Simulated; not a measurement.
Single sheet of MgO (a trial structure of the honeycomb type):

```yaml
crystal:
  lattice:
    - [3.29422, 0.00000, 0.00000]
    - [-1.64711, 2.85288, 0.00000]
    - [0.00000, 0.00000, 28.00000]
  periodic: [true, true, false]
  atoms:
    - { symbol: Mg, position: [0.33333, 0.66667, 0.50000] }
    - { symbol: O, position: [0.66667, 0.33333, 0.50000] }
```

Computed with DFT PBE+D3(BJ), scalar-relativistic, plane waves, PAW. Cutoff 420 eV; k points 12×12×1 on the computed 4-atom cell (Γ-centred); Gaussian smearing, width 0.02 eV; no spin polarisation. The sheet is isolated along c (Coulomb cut-off).

Two copies are stacked at this cell; shifts count in fractions of a and b, turns are about the origin, and heights relax. Binding counts from two free sheets, negative where bound; one atom of each layer keeps its place in the plane.

Task: What binding, spacing and gap does each stacking have?

Result:
```tsv
stacking	binding (meV/Å²)	centre to centre (Å)	between outer atoms (Å)	gap (mesh and path)
Upper layer shifted by (0, 0)	-9.6	3.91	3.90	2.86 eV
Upper layer shifted by (0.333, 0.667)	-49.7	2.43	2.39	3.07 eV
Upper layer shifted by (0.667, 0.333)	-49.7	2.43	2.39	3.07 eV
Upper layer shifted by (0.5, 0)	-35.7	2.64	2.61	2.97 eV
Upper layer turned by 180 degrees and shifted by (0, 0)	-103.2	2.20	2.13	3.75 eV
Upper layer turned by 180 degrees and shifted by (0.333, 0.667)	-13.4	3.57	3.56	2.77 eV
Upper layer turned by 180 degrees and shifted by (0.667, 0.333)	-12.5	3.62	3.62	2.98 eV
Upper layer turned by 180 degrees and shifted by (0.5, 0)	-14.8	3.44	3.43	2.85 eV
```

Wall times, where recorded: PBE+D3(BJ) cell relaxation (2 atoms), 45 s on one thread of Intel Xeon at 2.5 GHz (Skylake/Cascade Lake); PBE+D3(BJ) relaxation (8 runs, 4 atoms), 32 s to 2.7 min each on one thread of Intel Xeon Platinum 8488C (Sapphire Rapids). Launch command: `dft run input.yaml --threads 1 --pin off --max-ram 2560MiB --backend cpu --events-out ev --progress --plain --runs-dir out`. This isn't a like-for-like benchmark. The hosts were shared, and the program was a development build.
